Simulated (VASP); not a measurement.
# Settings for NaCl: relaxation of the atoms

NaCl, P1 (no. 1), 8 atoms in the cell. PBE, relaxation of the atoms; PAW potentials Cl, Na_pv (PBE set). VASP 6.6.1.

Wanted: energy within 1 meV/atom; two shortest distances of each atom within 0.01 Å.

Energy: the end points lie up to 24 meV/atom apart, so some runs ended in another structure or stopped before they left it.

POSCAR:
```
NaCl
1.0
   -3.5021900000      3.5021900000      3.5021900000
    3.5021900000     -3.5021900000      3.5021900000
    3.5021900000      3.5021900000     -3.5021900000
Cl Na
4 4
Direct
    0.5049920000      0.5072640000      0.5104880000
    0.0069670000     -0.0078970000      0.4950090000
    0.0029510000      0.4988720000     -0.0006200000
    0.4992860000      0.0088950000      0.0021340000
   -0.0127830000     -0.0114760000     -0.0099530000
    0.4910970000      0.5036080000      0.0052590000
    0.4911340000     -0.0070760000      0.4886650000
    0.0163550000      0.5078090000      0.5090170000
```

The series start from Force threshold EDIFFG (eV/Å): -0.02; Electronic threshold EDIFF (eV): 1e-6; Relaxation method: conjugate gradient, POTIM 0.5; Mixing and least electronic steps: default. Each series keeps the choices made before it, and each single choice may use up half of a tolerance.

## Force threshold EDIFFG (eV/Å)

| Force threshold EDIFFG (eV/Å) | Energy less reference (meV/atom) | Two shortest distances of each atom, largest deviation (Å) | Time (s) |
|---|---|---|---|
| -0.1 | 23.7 | 0.243 | 12 |
| -0.05 | 0.2 | 0.020 | 96 |
| -0.03 | 0.1 | 0.016 | 99 |
| -0.02 | 0.0 | 0.007 | 103 |
| -0.01 | 0.0 | 0.003 | 107 |
| -0.005 | 0.0 | 0.002 | 109 |
| -0.002 (reference) | 0.0 | 0.000 | 119 |

Chosen: -0.01, the loosest value from which every tighter one stays within half of the tolerance.

## Electronic threshold EDIFF (eV)

| Electronic threshold EDIFF (eV) | Energy less reference (meV/atom) | Two shortest distances of each atom, largest deviation (Å) | Time (s) |
|---|---|---|---|
| 0.001 | 0.0 | 0.003 | 111 |
| 0.0001 | 0.0 | 0.002 | 93 |
| 1e-5 | 0.0 | 0.004 | 99 |
| 1e-6 | 0.0 | 0.001 | 107 |
| 1e-7 (reference) | 0.0 | 0.000 | 126 |

Chosen: 0.001.

## Relaxation method

| Relaxation method | Energy less reference (meV/atom) | Two shortest distances of each atom, largest deviation (Å) |
|---|---|---|
| conjugate gradient, POTIM 0.5 | 0.0 | 0.000 |
| conjugate gradient, POTIM 0.2 | 0.0 | 0.004 |
| conjugate gradient, POTIM 1.0 | 0.0 | 0.002 |
| quasi-Newton, POTIM 0.5 | 23.4 | 0.244 |
| quasi-Newton, POTIM 0.3, 10 steps kept | 23.4 | 0.259 |
| quasi-Newton, POTIM 0.5, at least 5 electronic steps | 23.5 | 0.259 |
| damped dynamics, POTIM 0.2, SMASS 0.4 | 0.1 | 0.010 |
| damped dynamics, POTIM 0.4, SMASS 0.8 | 0.1 | 0.010 |
| velocity quench, POTIM 0.1 | 0.1 | 0.012 |

Chosen: conjugate gradient, POTIM 1.0; it ran faster than the first row here, though the host's load varied.

## Mixing and least electronic steps

| Mixing and least electronic steps | Energy less reference (meV/atom) | Two shortest distances of each atom, largest deviation (Å) |
|---|---|---|
| default | 0.0 | 0.000 |
| MAXMIX 40 | 0.1 | 0.008 |
| NELMIN 4 | 0.0 | 0.005 |
| NELMIN 4, MAXMIX 40 | 0.0 | 0.002 |
| ALGO Fast | 0.1 | 0.013 |

Chosen: default.

## All choices together

| Input | Energy less reference (meV/atom) | Two shortest distances of each atom, largest deviation (Å) | Time (s) |
|---|---|---|---|
| program defaults (naive) | 0.0 | 0.004 | 53 |
| chosen settings | 0.0 | 0.005 | 83 |
| reference settings throughout | 0.0 | 0.000 | 141 |

The tolerance is met.

## The input

INCAR:
```
ALGO = Normal
EDIFF = 0.001
EDIFFG = -0.01
ENCUT = 300
IBRION = 2
ISIF = 2
ISMEAR = 0
KPAR = 8
LASPH = T
LCHARG = F
LREAL = F
LWAVE = F
NELM = 100
NSW = 150
POTIM = 1.0
PREC = Normal
SIGMA = 0.05
```

KPOINTS:
```
k-points
0
Gamma
  4 4 4
```

Commands:
```
cat potpaw_PBE.64/Cl/POTCAR potpaw_PBE.64/Na_pv/POTCAR > POTCAR
mpirun -np 8 vasp_std > vasp.out
```

The naive input happens to agree within the tolerance here, in 53 s.

Limits: this is another structure than the stable one of the compound; the start was distorted on purpose (atoms moved at random), so the space group given is the start's and not the crystal's.

The chosen input took VASP 6.6.1 83 s on 8 cores (AMD EPYC 9R45 (Zen 5)), a shared host.

## An input that fails: ionic step far too long

VASP's message: internal error in: us.F  at line: 1398 internal ERROR SETYLM_AUG: -14 35 1890 42 -15 34 34 If you are not a developer, you should not encounter this problem. Please submit a bug report.

Changes against the starting input:
```
- NELM = 100
- IBRION = 2
- NSW = 150
- POTIM = 0.5
+ NELM = 60
+ IBRION = 3
+ NSW = 30
+ POTIM = 5.0
+ SMASS = 0.4
```
